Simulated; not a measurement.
Method: DFT PBE, scalar-relativistic, plane waves, PAW. Settings: cutoff 420 eV, Γ-centred meshes spaced at most about 0.3 Å⁻¹, and about 0.25 Å⁻¹ or finer for metals (2π included), Gaussian smearing. No spin polarisation.

All energies are static (0 K, no zero-point motion).

Two forms of Tl2Te2S were relaxed alike.

A.

```cif
data_structure
_symmetry_space_group_name_H-M 'P6_3/mmc'
_symmetry_Int_Tables_number 194
_cell_length_a 4.7290
_cell_length_b 4.7290
_cell_length_c 18.5058
_cell_angle_alpha 90.000
_cell_angle_beta 90.000
_cell_angle_gamma 120.000
_cell_volume 358.41
loop_
_atom_site_label
_atom_site_type_symbol
_atom_site_symmetry_multiplicity
_atom_site_Wyckoff_symbol
_atom_site_fract_x
_atom_site_fract_y
_atom_site_fract_z
_atom_site_occupancy
Tl1 Tl 4 e 0.00000 0.00000 0.66259 1
Te1 Te 4 f 0.66667 0.33333 0.02596 1
S1 S 2 c 0.66667 0.33333 0.75000 1
```

B.

```cif
data_structure
_symmetry_space_group_name_H-M 'R-3m:H'
_symmetry_Int_Tables_number 166
_cell_length_a 4.1058
_cell_length_b 4.1058
_cell_length_c 30.7064
_cell_angle_alpha 90.000
_cell_angle_beta 90.000
_cell_angle_gamma 120.000
_cell_volume 448.28
loop_
_atom_site_label
_atom_site_type_symbol
_atom_site_symmetry_multiplicity
_atom_site_Wyckoff_symbol
_atom_site_fract_x
_atom_site_fract_y
_atom_site_fract_z
_atom_site_occupancy
Tl1 Tl 6 c 0.66667 0.33333 0.72288 1
Te1 Te 6 c 0.00000 0.00000 0.79858 1
S1 S 3 a 0.00000 0.00000 0.00000 1
```

Question: Which would you expect to be lower, and how large is the difference?

Answer: A is lower, by 19 meV/atom. A has space group P6_3/mmc (No. 194), 35.8 Å³/atom and no gap on its mesh; B has space group R-3m (No. 166), 29.9 Å³/atom and no gap. Counting Te or Tl atoms around S (for each partner element, those within 1.25 times its shortest distance or 1.15 times the sum of covalent radii, where it is the nearest in units of that sum or under 1.3; the shortest distance is added where it is long for a bond), A has S 6 from 3.2 Å and B has S 6. A holds Te–Te nets (shortest 2.89 Å); in B the shortest Te–Te distance is 3.19 Å, near bonding range too. The lower one is the more open, so pressure narrows the difference. In A, Tl has 3 S at 3.17 Å, 1 Tl at 3.24 Å and 3 Te at 3.72 Å; around Te lie 3 Te at 2.89 Å and 3 Tl at 3.72 Å; S has 6 Tl at 3.17 Å. In B, around Tl lie 3 S at 2.93 Å and 3 Te at 3.32 Å; Te is surrounded by 3 Te at 3.19 Å and 3 Tl at 3.32 Å; S has 6 Tl at 2.93 Å. Both come from invented guesses. The lowest form computed isn't among them: it has space group P1 (No. 1), 40.0 Å³/atom and lies 81 meV/atom below the best shown.

The k mesh leaves some 4 meV/atom of noise in the energy of each metallic cell. Spin–orbit coupling, which can matter for Te and Tl, is left out. Cells relaxed within their symmetry can be saddle points. Some candidate types were left out of the draw beforehand, so a known form may be missing.
